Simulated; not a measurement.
# C: what a guessed cell relaxes into

The task: take a trial cell of C to zero force and stress.

Method: DFT PBE, scalar-relativistic, plane waves, PAW.

## 1. The system as given

The structure is orthorhombic, space group Immm (No. 71). The conventional cell has a = 2.441 Å, b = 4.135 Å, c = 6.920 Å, α = 90.00°, β = 90.00°, γ = 90.00°. C (site symmetry m2m) is surrounded by 3 C at 1.41 to 1.46 Å. Around C (site symmetry m) lie 4 C at 1.45 to 1.50 Å.

Coordinates:

```cif
data_structure
_symmetry_space_group_name_H-M 'P 1'
_symmetry_Int_Tables_number 1
_cell_length_a 4.2113
_cell_length_b 4.2113
_cell_length_c 4.2113
_cell_angle_alpha 146.311
_cell_angle_beta 121.197
_cell_angle_gamma 69.510
_cell_volume 34.92
loop_
_atom_site_label
_atom_site_type_symbol
_atom_site_fract_x
_atom_site_fract_y
_atom_site_fract_z
_atom_site_occupancy
C1 C 0.32903 0.00000 0.32903 1
C2 C 0.67097 0.00000 0.67097 1
C3 C 0.89157 0.21019 0.68138 1
C4 C 0.47119 0.78981 0.68138 1
C5 C 0.52881 0.21019 0.31862 1
C6 C 0.10843 0.78981 0.31862 1
```

The cell is invented: 3-, 4-connected net of one element (Immm, No. 71). Lengths come from tabulated atomic sizes and are only a guess.

## 2. The guess as it stands, on a coarse mesh

Input file input.yaml:

```yaml
crystal:
  lattice:
    - [-1.22032379, 2.06741568, 3.45996679]
    - [1.22032379, -2.06741568, 3.45996679]
    - [1.22032379, 2.06741568, -3.45996679]
  atoms:
    - { symbol: C, position: [0.32903363, 0.0, 0.32903363] }
    - { symbol: C, position: [0.67096637, 0.0, 0.67096637] }
    - { symbol: C, position: [0.89157211, 0.21019186, 0.68138025] }
    - { symbol: C, position: [0.47118839, 0.78980814, 0.68138025] }
    - { symbol: C, position: [0.52881161, 0.21019186, 0.31861975] }
    - { symbol: C, position: [0.10842789, 0.78980814, 0.31861975] }
basis:
  ecutwfc: 420
kpoints:
  mp_grid: { grid: [8, 8, 8] }
hamiltonian:
  xc: pbe
scf:
  occupations: { method: gaussian, width: 0.1 }
  lower_state_search: "off"
output:
  forces: true
  stress: true
  eigenvalues: true
```

The run is started by

```
dft run input.yaml --threads 1 --pin off --max-ram 2560MiB --backend cpu --events-out ev --progress --plain --runs-dir out
```

What it wrote (excerpt; [...] marks lines left out):

```text
[...]
SCF converged after 6 iterations
Free energy (F): -1498.558847 eV
[...]
E sigma→0 (E₀):  -1498.555381 eV
Entropy (-TS):   -0.006933 eV (-1.155 meV/atom)
Fermi energy:    13.600346 eV
[...]
--- Forces (eV/Å), atoms counted from 1 ---
  atom   1  C      0.00000000     2.84639977     0.00000000
  atom   2  C      0.00000000    -2.84639977    -0.00000000
  atom   3  C      0.00000000     0.36098428    -0.57263087
  atom   4  C      0.00000000     0.36098428     0.57263087
  atom   5  C      0.00000000    -0.36098428    -0.57263087
  atom   6  C      0.00000000    -0.36098428     0.57263087
[...]
--- Stress (GPa, compression-positive) ---
       54.157823      -0.000000       0.000000
       -0.000000      53.022459       0.000000
        0.000000       0.000000      94.395461
  P = ⅓ Tr σ = 67.1919 GPa (671.919 kbar)
--- Band table (eV; the first three rows and the last of 95) ---
  k-point 0: bands = ["-9.7481", "-2.8581", "-2.3559", "-1.0111", "1.1061", "2.2557", "6.5423", "6.7430", "9.6372", "10.9550", "12.3572", "12.7290", "18.7480", "18.9475", "19.1330", "20.0608", "20.4905", "23.1911"]
[...]
```

Run time: 8 s. Hardware: 1 thread of Intel Xeon at 2.50GHz (Skylake/Cascade Lake), shared host; peak memory 0.35 GiB.

Read-out: pressure 67.2 GPa, largest force 2.85 eV/Å, gap on this mesh none (metal). A guess like this is first relaxed loosely on the coarse mesh.

## 3. Spin check on a coarse mesh

Input file input.yaml:

```yaml
crystal:
  lattice:
    - [-1.22032379, 2.06741568, 3.45996679]
    - [1.22032379, -2.06741568, 3.45996679]
    - [1.22032379, 2.06741568, -3.45996679]
  atoms:
    - { symbol: C, position: [0.32903363, 0.0, 0.32903363], spin: 1.0 }
    - { symbol: C, position: [0.67096637, 0.0, 0.67096637], spin: 1.0 }
    - { symbol: C, position: [0.89157211, 0.21019186, 0.68138025], spin: 1.0 }
    - { symbol: C, position: [0.47118839, 0.78980814, 0.68138025], spin: 1.0 }
    - { symbol: C, position: [0.52881161, 0.21019186, 0.31861975], spin: 1.0 }
    - { symbol: C, position: [0.10842789, 0.78980814, 0.31861975], spin: 1.0 }
basis:
  ecutwfc: 420
kpoints:
  mp_grid: { grid: [8, 8, 8] }
hamiltonian:
  xc: pbe
scf:
  occupations: { method: gaussian, width: 0.1 }
  lower_state_search: "off"
output:
  forces: true
  stress: true
  eigenvalues: true
  populations: true
magnetization:
  spin_polarized: true
```

The run is started by

```
dft run input.yaml --threads 1 --pin off --max-ram 2560MiB --backend cpu --events-out ev --progress --plain --runs-dir out
```

What it wrote (excerpt; [...] marks lines left out):

```text
[...]
SCF converged after 18 iterations
Magnetization: 0.0000 μB (12.0000 up, 12.0000 down)
Absolute magnetization: 0.0000 μB (∫|ρ↑−ρ↓|, with the PAW one-centre terms)
Spin contamination: 0.0000 ħ² per cell (⟨S²⟩ above its minimum at these occupations)
[...]
--- Löwdin populations: 6 sites ---
  site symbol       q [e]    m [muB]
     0      C      4.0416     0.0000
     1      C      4.0416     0.0000
     2      C      3.9421     0.0000
     3      C      3.9421     0.0000
     4      C      3.9421     0.0000
     5      C      3.9421     0.0000
  spilling = 0.006177 (of n_electrons = 24.000000)
```

It took 40 s on 1 thread of Intel Xeon at 2.50GHz (Skylake/Cascade Lake), shared host; peak memory 0.4 GiB.

By site:

```csv
atom,Löwdin electrons
C1,4.04
C2,4.04
C3,3.94
C4,3.94
C5,3.94
C6,3.94
```

The same cell is solved with trial moments on C. The largest site moment that stays is 0.00 μB and the cell's total 0.00 μB. The workflow keeps spin only above 0.25 μB on a site, so the next run goes without spin.

## 4. A loose first relaxation

Input file input.yaml:

```yaml
crystal:
  lattice:
    - [-1.22032379, 2.06741568, 3.45996679]
    - [1.22032379, -2.06741568, 3.45996679]
    - [1.22032379, 2.06741568, -3.45996679]
  atoms:
    - { symbol: C, position: [0.32903363, 0.0, 0.32903363] }
    - { symbol: C, position: [0.67096637, 0.0, 0.67096637] }
    - { symbol: C, position: [0.89157211, 0.21019186, 0.68138025] }
    - { symbol: C, position: [0.47118839, 0.78980814, 0.68138025] }
    - { symbol: C, position: [0.52881161, 0.21019186, 0.31861975] }
    - { symbol: C, position: [0.10842789, 0.78980814, 0.31861975] }
basis:
  ecutwfc: 420
kpoints:
  mp_grid: { grid: [8, 8, 8] }
hamiltonian:
  xc: pbe
scf:
  occupations: { method: gaussian, width: 0.1 }
  lower_state_search: "off"
output:
  forces: true
  stress: true
  eigenvalues: true
relax:
  adjacent_minimum: "off"
  f_tol: 0.04
  max_steps: 70
  cell: { stress_tol: 0.4 }
```

The run is started by

```
dft run input.yaml --threads 1 --pin off --max-ram 2560MiB --backend cpu --events-out ev --progress --plain --runs-dir out
```

What it wrote:

```text
Warning: RAYON_NUM_THREADS=1 ignored (pool sized by the plan → 1); use --threads N
Engine: dft, x86_64-unknown-linux-gnu
Pseudopotentials: kind: paw
Pseudopotential: C, paw, valence charge 4, recommended cutoff 420 eV (normal), C.paw
Functional definition: PBE
  parameter kappa = 0.804
  parameter beta = 0.06672455060314922
  exchange = pbe_x(kappa = kappa, mu = beta*pi^2/3)
  correlation = pbe_c(beta = beta)
Crystal: 6 atoms, lattice volume = 34.917 Å³
Basis set: ecut = 420 eV, 669 PW (Γ), exchange–correlation on 60×60×60 points (8 copies of the dense FFT grid, shifted against one another)
Bands: 18, of which v1, the nominal top of the filled ones, is band 12 counted from 1 (11 counted from 0)
Symmetry: 8 space group operations
Space group: Immm (ITA 71), of the structure as read, at distance tolerance 3.3e-5 Å
k-points: 95 of 512
Non-local potential: C, projectors of the file, l = 0: 2, l = 1: 2, l = 2: 1
PAW form: soft (Blöchl's): semilocal exchange-correlation on the pseudo side does not see the compensation charge
PAW one-centre angular grid: C, 110 points (default); XC on 64 Gauss nodes
Initial density: superposition of atomic densities (neutral atoms: chi_scale 0, normalization atom), corrected by the library's trained network
Initial wavefunctions: pseudopotential atomic-orbital guess
Functional: x = pbe(κ = 0.804, μ = 0.2195149727645171), c = pbe(β = 0.06672455060314922)
SCF iter   1: F=—  HF=-1498.581395 eV  |F-HF|=—  |Δ(HF+E_count)|=         —  Δρ=1.72e-2  dr2=7.17e-2  ethr=1.77e-3  ⟨swp⟩=5.7  Hψ=9047  notcnv=0  defer=1
preconditioner: auto → none  [metal: Δε(μ)=0.004 eV  Ē_g=16.399 eV  σ=0.100 eV  W_gap=0.02  n_scr=6 (ndim 8)  ℏωp=30.8 eV  f_vac=0.000  D(μ)=1.35/eV (n_scr^D=6)  sad-step TF]
SCF iter   2: F=—  HF=-1498.568512 eV  |F-HF|=—  |Δ(HF+E_count)|=   1.29e-2  Δρ=9.96e-3  dr2=3.05e-2  ethr=2.99e-4  ⟨swp⟩=1.0  Hψ=2470  notcnv=0  defer=16
SCF iter   3: F=—  HF=-1498.558763 eV  |F-HF|=—  |Δ(HF+E_count)|=   9.75e-3  Δρ=9.64e-4  dr2=1.64e-4  ethr=1.27e-4  ⟨swp⟩=2.1  Hψ=2910  notcnv=0  defer=16
SCF iter   4: F=—  HF=-1498.558842 eV  |F-HF|=—  |Δ(HF+E_count)|=   7.96e-5  Δρ=2.03e-4  dr2=1.42e-5  ethr=6.84e-7  ⟨swp⟩=2.0  Hψ=2719  notcnv=0  defer=16
SCF iter   5: F=—  HF=-1498.558847 eV  |F-HF|=—  |Δ(HF+E_count)|=   4.98e-6  Δρ=7.59e-5  dr2=2.31e-6  ethr=5.92e-8  ⟨swp⟩=2.0  Hψ=2591  notcnv=0  defer=25
SCF iter   6: F=-1498.558847 eV  HF=-1498.558847 eV  |F-HF|=5.42e-8  |Δ(HF+E_count)|=   3.34e-7  Δρ=1.54e-5  dr2=5.70e-8  ethr=4.17e-10  ⟨swp⟩=8.7  Hψ=8882  notcnv=0
SCF 1 converged in 6 iterations: F = -1498.558847 eV  dr2 = 5.70e-8
relax step   1: F+E_penalty+E_count = -1498.55884699 eV  Δ(F+E_penalty+E_count) = +0.000e0 eV  max|allowed force component| = 2.846e0 eV/Å  Δτ_max = 0.0000 Å  P = +67.192 GPa  Ω = 34.917 Å³  (6 SCF iters, dr2 threshold 1.00e-7 eV, accepted)
Crystal: 6 atoms, lattice volume = 38.576 Å³
Basis set: ecut = 420 eV, 749 PW (Γ), exchange–correlation on 60×60×60 points (8 copies of the dense FFT grid, shifted against one another)
Initial density: handed on by an earlier stage of this run
Initial wavefunctions: those handed on with the density
iter 1 solved again at ethr=9.86e-4 eV; its pass at ethr=3.10e-3 eV (dr2=2.37e-1 eV) is discarded
SCF iter   1: F=—  HF=-1499.848734 eV  |F-HF|=—  |Δ(HF+E_count)|=         —  Δρ=2.53e-2  dr2=2.34e-1  ethr=9.86e-4  ⟨swp⟩=1.1  Hψ=12780  notcnv=0
preconditioner: auto → none  [metal: Δε(μ)=0.002 eV  Ē_g=15.514 eV  σ=0.100 eV  W_gap=0.01  n_scr=6 (ndim 8)  ℏωp=29.3 eV  f_vac=0.010  D(μ)=1.19/eV (n_scr^D=6)]
SCF iter   2: F=—  HF=-1499.783291 eV  |F-HF|=—  |Δ(HF+E_count)|=   6.54e-2  Δρ=1.02e-2  dr2=3.65e-2  ethr=9.76e-4  ⟨swp⟩=3.0  Hψ=3224  notcnv=0
SCF iter   3: F=—  HF=-1499.774711 eV  |F-HF|=—  |Δ(HF+E_count)|=   8.58e-3  Δρ=8.97e-4  dr2=1.54e-4  ethr=1.52e-4  ⟨swp⟩=2.7  Hψ=3517  notcnv=0  defer=23
SCF iter   4: F=—  HF=-1499.774864 eV  |F-HF|=—  |Δ(HF+E_count)|=   1.53e-4  Δρ=1.92e-4  dr2=9.24e-6  ethr=6.40e-7  ⟨swp⟩=2.3  Hψ=2980  notcnv=0  defer=23
iter 5 did not close the SCF: its close was put off for the readings that it lacked (scf_convergence_deferred on its scf_iter line)
SCF iter   5: F=-1499.774871 eV  HF=-1499.774871 eV  |F-HF|=1.36e-7  |Δ(HF+E_count)|=   7.51e-6  Δρ=2.61e-5  dr2=9.51e-8  ethr=3.85e-8  ⟨swp⟩=2.0  Hψ=2629  notcnv=0  defer=23
SCF iter   6: F=-1499.774871 eV  HF=-1499.774871 eV  |F-HF|=1.37e-9  |Δ(HF+E_count)|=   1.67e-7  Δρ=2.88e-6  dr2=1.27e-9  ethr=3.96e-10  ⟨swp⟩=4.7  Hψ=7277  notcnv=0
SCF 2 converged in 6 iterations: F = -1499.774871 eV  dr2 = 1.27e-9
relax step   2: F+E_penalty+E_count = -1499.77487125 eV  Δ(F+E_penalty+E_count) = -1.216e0 eV  max|allowed force component| = 2.153e0 eV/Å  Δτ_max = 0.0443 Å  P = +24.054 GPa  Ω = 38.576 Å³  energy of the carried Pulay correction = -1.819e-2 eV  (6 SCF iters, dr2 threshold 6.00e-7 eV, accepted)
Crystal: 6 atoms, lattice volume = 41.686 Å³
Basis set: ecut = 420 eV, 831 PW (Γ), exchange–correlation on 60×60×60 points (8 copies of the dense FFT grid, shifted against one another)
iter 1 solved again at ethr=5.84e-4 eV; its pass at ethr=3.10e-3 eV (dr2=1.40e-1 eV) is discarded
SCF iter   1: F=—  HF=-1500.183258 eV  |F-HF|=—  |Δ(HF+E_count)|=         —  Δρ=1.95e-2  dr2=1.37e-1  ethr=5.84e-4  ⟨swp⟩=1.2  Hψ=12353  notcnv=0
preconditioner: auto → none  [insulator: Δε(μ)=0.141 eV  Ē_g=14.998 eV  σ=0.100 eV  W_gap=0.51  n_scr=6 (ndim 8)  ℏωp=28.2 eV  f_vac=0.019  D(μ)=0.34/eV (n_scr^D=0)  ε∞_Penn≈4.5]
SCF iter   2: F=—  HF=-1500.142970 eV  |F-HF|=—  |Δ(HF+E_count)|=   4.03e-2  Δρ=7.77e-3  dr2=1.89e-2  ethr=5.72e-4  ⟨swp⟩=2.1  Hψ=3099  notcnv=0  defer=1
SCF iter   3: F=—  HF=-1500.140140 eV  |F-HF|=—  |Δ(HF+E_count)|=   2.83e-3  Δρ=2.68e-3  dr2=3.40e-3  ethr=7.89e-5  ⟨swp⟩=2.5  Hψ=3375  notcnv=0  defer=1
SCF iter   4: F=—  HF=-1500.139453 eV  |F-HF|=—  |Δ(HF+E_count)|=   6.87e-4  Δρ=5.97e-4  dr2=6.26e-5  ethr=1.42e-5  ⟨swp⟩=2.0  Hψ=2515  notcnv=0  defer=2
SCF iter   5: F=—  HF=-1500.139516 eV  |F-HF|=—  |Δ(HF+E_count)|=   6.28e-5  Δρ=4.27e-5  dr2=4.57e-7  ethr=2.50e-9  ⟨swp⟩=7.9  Hψ=10851  notcnv=0
SCF iter   6: F=-1500.139517 eV  HF=-1500.139517 eV  |F-HF|=3.22e-8  |Δ(HF+E_count)|=   3.91e-7  Δρ=1.16e-5  dr2=6.80e-8  ethr=1.90e-9  ⟨swp⟩=3.8  Hψ=7233  notcnv=0
SCF 3 converged in 6 iterations: F = -1500.139517 eV  dr2 = 6.80e-8
relax step   3: F+E_penalty+E_count = -1500.13951657 eV  Δ(F+E_penalty+E_count) = -3.646e-1 eV  max|allowed force component| = 4.777e-1 eV/Å  Δτ_max = 0.0443 Å  P = +2.649 GPa  Ω = 41.686 Å³  energy of the carried Pulay correction = -3.228e-2 eV  (6 SCF iters, dr2 threshold 6.00e-7 eV, accepted)
[... from here on, the SCF cycles and remarks between the steps are left out ...]
relax step   4: F+E_penalty+E_count = -1500.15143015 eV  Δ(F+E_penalty+E_count) = -1.191e-2 eV  max|allowed force component| = 2.271e-1 eV/Å  Δτ_max = 0.0079 Å  P = -0.499 GPa  Ω = 42.284 Å³  energy of the carried Pulay correction = -3.487e-2 eV  (5 SCF iters, dr2 threshold 6.00e-7 eV, accepted)
relax step   5: F+E_penalty+E_count = -1500.15474082 eV  Δ(F+E_penalty+E_count) = -3.311e-3 eV  max|allowed force component| = 8.395e-2 eV/Å  Δτ_max = 0.0028 Å  P = -0.520 GPa  Ω = 42.272 Å³  energy of the carried Pulay correction = -3.482e-2 eV  (4 SCF iters, dr2 threshold 6.00e-7 eV, accepted)
relax step   6: F+E_penalty+E_count = -1500.15546302 eV  Δ(F+E_penalty+E_count) = -7.222e-4 eV  max|allowed force component| = 3.774e-2 eV/Å  Δτ_max = 0.0020 Å  P = +0.237 GPa  Ω = 42.198 Å³  energy of the carried Pulay correction = -3.450e-2 eV  (4 SCF iters, dr2 threshold 6.00e-7 eV, accepted)
relax step   7: F+E_penalty+E_count = -1500.15554376 eV  Δ(F+E_penalty+E_count) = -8.074e-5 eV  max|allowed force component| = 1.400e-2 eV/Å  Δτ_max = 0.0008 Å  P = +0.024 GPa  Ω = 42.205 Å³  energy of the carried Pulay correction = -3.453e-2 eV  (4 SCF iters, dr2 threshold 6.00e-7 eV, accepted)
relax step   8: F+E_penalty+E_count = -1500.24704219 eV  Δ(F+E_penalty+E_count) = -9.150e-2 eV  max|allowed force component| = 4.120e-2 eV/Å  Δτ_max = 0.0000 Å  P = +2.604 GPa  Ω = 42.205 Å³  stress off target by 3.13e0 GPa  SCF on the basis re-selected at this cell (its energy is not comparable with the rows above)  (6 SCF iters)
relax step   9: F+E_penalty+E_count = -1500.24927252 eV  Δ(F+E_penalty+E_count) = -2.230e-3 eV  max|allowed force component| = 5.921e-2 eV/Å  Δτ_max = 0.0036 Å  P = +0.064 GPa  Ω = 42.648 Å³  energy of the carried Pulay correction = -2.232e-3 eV  (5 SCF iters, dr2 threshold 6.00e-7 eV, accepted)
relax step  10: F+E_penalty+E_count = -1500.24913946 eV  Δ(F+E_penalty+E_count) = +1.331e-4 eV  max|allowed force component| = 5.011e-2 eV/Å  Δτ_max = 0.0019 Å  P = +0.053 GPa  Ω = 42.696 Å³  energy of the carried Pulay correction = -2.476e-3 eV  (4 SCF iters, dr2 threshold 2.19e-7 eV, accepted)
relax step  11: F+E_penalty+E_count = -1500.24919042 eV  Δ(F+E_penalty+E_count) = -5.097e-5 eV  max|allowed force component| = 5.808e-3 eV/Å  Δτ_max = 0.0005 Å  P = -0.004 GPa  Ω = 42.692 Å³  energy of the carried Pulay correction = -2.457e-3 eV  (3 SCF iters, dr2 threshold 1.57e-7 eV, accepted)
iter 1 solved again at ethr=1.01e-7 eV; its pass at ethr=3.10e-3 eV (dr2=2.43e-5 eV) is discarded
SCF iter   1: F=—  HF=-1500.251647 eV  |F-HF|=—  |Δ(HF+E_count)|=         —  Δρ=9.41e-5  dr2=6.26e-7  ethr=1.01e-7  ⟨swp⟩=3.5  Hψ=13337  notcnv=0
preconditioner: auto → none  [metal: Δε(μ)=0.073 eV  Ē_g=14.800 eV  σ=0.100 eV  W_gap=0.36  n_scr=6 (ndim 8)  ℏωp=27.8 eV  f_vac=0.017  D(μ)=0.29/eV (n_scr^D=0)]
SCF iter   2: F=—  HF=-1500.251649 eV  |F-HF|=—  |Δ(HF+E_count)|=   2.26e-6  Δρ=4.61e-5  dr2=1.27e-7  ethr=2.61e-9  ⟨swp⟩=2.6  Hψ=2791  notcnv=0
SCF iter   3: F=—  HF=-1500.251650 eV  |F-HF|=—  |Δ(HF+E_count)|=   3.52e-7  Δρ=1.14e-5  dr2=3.84e-8  ethr=5.29e-10  ⟨swp⟩=2.1  Hψ=2721  notcnv=0
SCF iter   4: F=-1500.251650 eV  HF=-1500.251650 eV  |F-HF|=8.04e-10  |Δ(HF+E_count)|=   2.96e-9  Δρ=2.27e-6  dr2=5.25e-10  ethr=1.60e-11  ⟨swp⟩=3.3  Hψ=7034  notcnv=0
SCF 12 converged in 4 iterations: F = -1500.251650 eV  dr2 = 5.25e-10
relax step  12: F+E_penalty+E_count = -1500.25164983 eV  Δ(F+E_penalty+E_count) = -2.459e-3 eV  max|allowed force component| = 7.048e-3 eV/Å  Δτ_max = 0.0000 Å  P = +0.014 GPa  Ω = 42.692 Å³  stress off target by 2.18e-2 GPa  SCF on the basis re-selected at this cell (its energy is not comparable with the rows above)  (4 SCF iters)
basis re-selected at this cell: Δ(F+E_penalty+E_count) = -2.459e-3 eV, ΔP = +0.018 GPa vs the last step (what re-selecting the basis moved, of the pressure what is left beyond the Pulay correction that the steps carried, after the strain that the cell walked since its last selection, with what the two solves' SCF thresholds leave and, on support functions, any second-order correction that the steps lacked; it is no measure of the basis error at this ecutwfc). This SCF's stress stands 2.18e-2 GPa from its target on what of the cell is left free (relax.cell.stress_tol is 4.00e-1 GPa) and its largest allowed force component is 7.05e-3 eV/Å (relax.f_tol is 4.00e-2 eV/Å): within both
SCF converged after 4 iterations
Free energy (F): -1500.251650 eV
Harris-Foulkes:  -1500.251650 eV  (|F-HF|=8.04e-10)
Internal energy: -1500.250204 eV  (E = F + TS)
E sigma→0 (E₀):  -1500.250927 eV
Entropy (-TS):   -0.001446 eV (-0.241 meV/atom)
Fermi energy:    10.965118 eV
--- Per-component energies (eV) ---
  E_band       = 28.039165
  E_kinetic    = 543.485012
  E_local      = -646.045077  (includes V_loc(G=0)·N_el)
  E_nonlocal   = 161.300230
  E_hartree    = 182.866826
  E_xc         = -288.298404
  E_vxc        = -357.355972  (∫ρ·V_xc dr)
  E_paw        = -594.644804  (= ΣΔE_a)
  E_vpaw       = -39.078920  (= ΣTr[D̂ρ^β])
  E_aug_tail   = 0.000052  (compensation charges beyond the density's cutoff)
  E_ewald      = -858.914039
  E_smearing   = -0.001446  (= −TS)
  E_closure    = 0.000000  (closes the sum)
  Σ components = -1500.251650   (vs F -1500.251650, Δ=0.00e0)
--- Forces (eV/Å), atoms counted from 1 ---
  atom   1  C     -0.00000000     0.00704790     0.00000000
  atom   2  C      0.00000000    -0.00704790     0.00000000
  atom   3  C      0.00000000     0.00081212    -0.00211717
  atom   4  C      0.00000000     0.00081212     0.00211717
  atom   5  C     -0.00000000    -0.00081212    -0.00211717
  atom   6  C     -0.00000000    -0.00081212     0.00211717
  max |Σ_I F_I| component: 1.73e-18 eV/Å
--- Stress (GPa, compression-positive) ---
        0.011514      -0.000000      -0.000000
       -0.000000       0.008610       0.000000
       -0.000000       0.000000       0.021762
  P = ⅓ Tr σ = 0.0140 GPa (0.140 kbar)
--- Band table (eV; the first three rows and the last of 95) ---
  k-point 0: bands = ["-10.7339", "-4.4268", "-4.4140", "-3.5946", "-1.0852", "1.2894", "4.6745", "4.7577", "6.8159", "8.0833", "8.6650", "9.2485", "14.4539", "15.1103", "15.1239", "16.2852", "17.2202", "18.6213"]
  k-point 1: bands = ["-10.4367", "-5.1722", "-3.6295", "-3.3282", "-0.7473", "1.7812", "3.6032", "4.8013", "5.5528", "7.5276", "7.7743", "9.1367", "13.9684", "15.7710", "16.0225", "16.7229", "16.7802", "19.1738"]
  k-point 2: bands = ["-9.5958", "-5.4538", "-3.6088", "-2.2317", "-0.0138", "1.7692", "2.7634", "3.2007", "4.9408", "6.1249", "6.8987", "8.2350", "13.4785", "14.6035", "15.9352", "16.8761", "18.6391", "19.6721"]
  k-point 94: bands = ["-9.1179", "-8.7014", "-5.2297", "-0.4850", "2.2806", "2.5345", "3.7002", "3.9156", "4.2892", "7.1719", "9.1133", "11.1325", "13.2773", "14.6942", "14.8806", "15.0293", "16.2941", "18.1422"]
--- Relaxed structure (10 steps of the walk, 10 accepted, 2 SCFs on fresh bases) ---
  F+E_penalty+E_count = -1500.25164983 eV   max|allowed force component| = 7.048e-3 eV/Å   (the final SCF, on the basis selected at the relaxed cell)
  cell:  # Å, volume = 42.6916 Å³
    - [-1.29959948458182, 2.252671676755215, 3.645647580305466]
    - [1.29959948458182, -2.252671676755215, 3.645647580305466]
    - [1.29959948458182, 2.252671676755215, -3.645647580305466]
  atoms:
    - { symbol: C, position: [0.35378284798205273, 2.375424341686623e-18, 0.35378284798205273] }
    - { symbol: C, position: [0.6462171520179476, 2.0525396657127818e-18, 0.6462171520179476] }
    - { symbol: C, position: [0.891646793833941, 0.20912543911409662, 0.6825213547198443] }
    - { symbol: C, position: [0.47339591560574756, 0.7908745608859034, 0.6825213547198442] }
    - { symbol: C, position: [0.5266040843942524, 0.20912543911409665, 0.3174786452801558] }
    - { symbol: C, position: [0.1083532061660592, 0.7908745608859034, 0.3174786452801557] }
```

Wall time 1.9 min (1 thread of Intel Xeon at 2.50GHz (Skylake/Cascade Lake), shared host); peak memory 0.38 GiB.

Step by step:

| step | energy from step 1 (eV/cell) | largest force component (eV/Å) | pressure (GPa) | volume (Å³) |
| --- | --- | --- | --- | --- |
| 1 | 0.0000 | 2.8464 | 67.19 | 34.92 |
| 2 | -1.2160 | 2.1528 | 24.05 | 38.58 |
| 3 | -1.5807 | 0.4777 | 2.65 | 41.69 |
| 4 | -1.5926 | 0.2271 | -0.50 | 42.28 |
| 5 | -1.5959 | 0.0839 | -0.52 | 42.27 |
| 6 | -1.5966 | 0.0377 | 0.24 | 42.20 |
| 7 | -1.5967 | 0.0140 | 0.02 | 42.21 |
| 8 | -1.6882 | 0.0412 | 2.60 | 42.21 |
| 9 | -1.6904 | 0.0592 | 0.06 | 42.65 |
| 10 | -1.6903 | 0.0501 | 0.05 | 42.70 |
| 11 | -1.6903 | 0.0058 | 0.00 | 42.69 |
| 12 | -1.6928 | 0.0070 | 0.01 | 42.69 |

Step 1 is the start. Steps 8, 12 each repeat the geometry before them on a plane-wave basis chosen anew, so the energy can jump there without any move.

Lengths and angles in the start's conventional setting:

|  | before | after | change |
| --- | --- | --- | --- |
| a (Å) | 2.441 | 2.599 | +6.5 % |
| b (Å) | 4.135 | 4.505 | +9.0 % |
| c (Å) | 6.920 | 7.291 | +5.4 % |
| volume (Å³/atom) | 5.82 | 7.12 | +22.3 % |
| shortest distance (Å) | 1.414 | 1.318 | -6.8 % |
| space group (0.01 Å) | Immm | Immm | same |

The run keeps the 8 symmetry operations of the start, so it could not have lowered the symmetry.

(Continued in part 2 of 2.)
